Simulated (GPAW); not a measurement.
**CoP in GPAW: convergence with density grid spacing (A)**

The system is CoP.

```
Co P
1.0
     2.73911    0.00000    0.00000
     0.00000    2.73911    0.00000
     0.00000    0.00000    2.96042
Co P
1 1
Cartesian
  0.0000 0.0000 0.0000
  1.3696 1.3696 1.4802
```

The cell was built by a generator and needn't be a form met in nature.

| Property | Result |
| --- | --- |
| Program | GPAW 26.7.0 |
| Task | convergence study |
| Functional | r2SCAN |
| Potentials or basis | GPAW PAW data sets (gpaw-data 1.2.1) |
| Cutoff | 600 eV |
| Basis | pw |
| Grid spacing | 0.24 Å |
| k mesh | 7 × 7 × 7 |
| Occupations | fermi-dirac, width 0.05 eV |
| Spin | collinear spin, ferromagnetic start |
| Starting moments | [2.0, 0.0] μB |

These are the settings of the first run; the series varies density grid spacing (A), with any setting tied to it.

Hardware: 1 thread of Intel(R) Xeon(R) 6975P-C (Granite Rapids) (shared host).

Task: The values tried are 0.24, 0.2, 0.17, 0.15, 0.13, 0.11, 0.09, loosest first. From which on does the pressure stay within 0.1 GPa of the tightest run that finished?

Result: From 0.2 on.

| density grid spacing (A) | energy less the tightest run, at zero smearing (meV/atom) | pressure (GPa) | largest site moment (μB) | SCF cycles | CPU time (s) | peak memory (GiB) |
| --- | --- | --- | --- | --- | --- | --- |
| 0.24 | 0.39 | 1.44 | 1.02 | 19 | 30 | 0.24 |
| 0.2 | -0.31 | 1.56 | 1.03 | 20 | 37 | 0.24 |
| 0.17 | 0.12 | 1.57 | 1.03 | 20 | 72 | 0.26 |
| 0.15 | 0.07 | 1.57 | 1.03 | 21 | 57 | 0.26 |
| 0.13 | 0.03 | 1.58 | 1.03 | 20 | 120 | 0.28 |
| 0.11 | 0.02 | 1.58 | 1.03 | 20 | 140 | 0.29 |
| 0.09 | 0.00 | 1.59 | 1.03 | 20 | 220 | 0.35 |

Against the tightest run, the energy stays within 1 meV/atom from 0.24 on; the largest site moment stays within 0.02 μB from 0.24 on. The tightest run that finished is the yardstick and may itself not be fully converged.

Caveat, for the tightest run too: the PAW data sets were made with another functional, which shifts forces and pressure a little; a cell with one magnetic atom can't hold antiferromagnetic order, which such compounds often take.
